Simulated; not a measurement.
Level of theory: DFT PBE, scalar-relativistic, plane waves, PAW. Settings: cutoff 420 eV, Γ-centred meshes spaced at most about 0.3 Å⁻¹, and about 0.25 Å⁻¹ or finer for metals (2π included), Gaussian smearing. No spin polarisation.

Temperature and zero-point effects are left out.

Two forms of Hf₃SnSe₈ were relaxed alike.

A.

```yaml
crystal:
  lattice:
    - [6.58640, 0.00000, 0.00000]
    - [0.00000, 7.62810, 0.00000]
    - [-0.00318, 0.00000, 7.15327]
  atoms:
    - { symbol: Hf, position: [0.00000, 0.24692, 0.00000] }
    - { symbol: Hf, position: [0.00000, 0.75308, 0.00000] }
    - { symbol: Hf, position: [0.50000, 0.00000, 0.00000] }
    - { symbol: Sn, position: [0.50000, 0.50000, 0.00000] }
    - { symbol: Se, position: [0.83247, 0.00000, 0.22049] }
    - { symbol: Se, position: [0.32993, 0.24413, 0.22199] }
    - { symbol: Se, position: [0.84031, 0.50000, 0.22035] }
    - { symbol: Se, position: [0.32993, 0.75587, 0.22199] }
    - { symbol: Se, position: [0.67007, 0.24413, 0.77801] }
    - { symbol: Se, position: [0.15969, 0.50000, 0.77965] }
    - { symbol: Se, position: [0.67007, 0.75587, 0.77801] }
    - { symbol: Se, position: [0.16753, 0.00000, 0.77951] }
```

B.

```yaml
crystal:
  lattice:
    - [3.79729, 0.00000, 0.00000]
    - [-1.89864, 3.28855, 0.00000]
    - [0.00000, 0.00000, 28.19703]
  atoms:
    - { symbol: Hf, position: [0.00000, 0.00000, 0.75104] }
    - { symbol: Hf, position: [0.00000, 0.00000, 0.00000] }
    - { symbol: Hf, position: [0.00000, 0.00000, 0.24896] }
    - { symbol: Sn, position: [0.00000, 0.00000, 0.50000] }
    - { symbol: Se, position: [0.33333, 0.66667, 0.80654] }
    - { symbol: Se, position: [0.33333, 0.66667, 0.05551] }
    - { symbol: Se, position: [0.33333, 0.66667, 0.30448] }
    - { symbol: Se, position: [0.33333, 0.66667, 0.55739] }
    - { symbol: Se, position: [0.66667, 0.33333, 0.94449] }
    - { symbol: Se, position: [0.66667, 0.33333, 0.19346] }
    - { symbol: Se, position: [0.66667, 0.33333, 0.44261] }
    - { symbol: Se, position: [0.66667, 0.33333, 0.69552] }
```

Question: Which placement of the atoms is lower in energy, and by how much?

Answer: B is lower, by 36 meV/atom. The two share one framework of sites and differ in which element sits where. A has Hf and Sn ordered on cadmium iodide sites, space group P2/m (No. 10), 29.9 Å³/atom and no gap on its mesh; B has Hf and Sn ordered on cadmium iodide sites, space group P-3m1 (No. 164), 29.3 Å³/atom and a gap of 0.44 eV. Counting Se atoms around Hf and Sn (those within 1.25 times the shortest such distance or 1.15 times the sum of covalent radii), A and B both have Hf 6, Sn 6. In A, around Hf on a site of symmetry 2 lie 6 Se at 2.69–2.71 Å; Sn is surrounded by 6 Se at 2.74–2.75 Å; around Se on a site of symmetry m lie 3 Hf at 2.69–2.70 Å; 3 more sites not described. In B, Hf on a site of symmetry 3m has 6 Se at 2.69 Å; Sn has 6 Se at 2.72 Å; Se on its first site has 3 Hf at 2.69 Å; 4 more sites not described. Both come from invented guesses.

Weakly bound directions are ill-defined at this level, which has no dispersion term (P2/m, P-3m1), and this can change margins and order among such cells. Spin–orbit coupling, which can matter for Hf, is left out. Kohn–Sham gaps at this level usually fall short of measured ones. The zero gap of P2/m may come from the functional, which often closes small gaps. Cells relaxed within their symmetry can be saddle points.
